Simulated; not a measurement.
**Is this Al3GaO6 structure a true minimum?**

It was reached by relaxing an invented guess, and it needn't be the stable form of this composition.

All numbers below come from an electronic-structure code, DFT PBE, scalar-relativistic, plane waves, PAW. Cutoff 420 eV; k points 8×8×4 on the computed 10-atom cell (Γ-centred); Gaussian smearing, width 0.02 eV; no spin polarisation.

The cell below (10 atoms, space group Cm (No. 8)) is relaxed within its symmetry.

```
Al Ga O
1.0
     6.04727   -1.49130    0.00065
     6.04727    1.49130    0.00065
    -1.35450    0.00000    5.55723
Al Ga O
3 1 6
Cartesian
  3.2231 0.0000 3.8132
  10.7067 0.0000 1.1287
  -0.0176 0.0000 4.4025
  7.5182 0.0000 1.7577
  5.1051 0.0000 4.1264
  5.5781 0.0000 1.4148
  9.4459 0.0000 2.4369
  1.3442 0.0000 3.2075
  1.8151 0.0000 0.5531
  8.9814 0.0000 4.9518
```

For the test it was strained at random (σ = 1.5 % a component), the atoms were moved at random (σ = 0.05 Å), and all was relaxed again on a coarse 4×4×4 mesh (in the run’s order of axes) with 0.10 eV smearing, with no symmetry imposed.

Question: What happens?

Answer: It returns, within 1 meV/atom of the unmoved cell on that mesh and with the same symmetry when read at 0.1 Å. So it is stable against the distortions that fit this cell and that this random move excites. Modes that don't fit the cell aren't tested.

Wall-clock times with 10 atoms in the input, where recorded: PBE single point, 1.9 s; PBE cell relaxation (2 runs), 20 to 27 s each. They ran on 4 threads of Arm Neoverse V2. Launch command: `dft run input.yaml --threads 4 --pin off --max-ram 8192MiB --backend cpu --events-out ev --progress --plain --runs-dir out`. The times give a sense of scale, and aren't a controlled comparison. The hosts were shared, and the program was a development build.
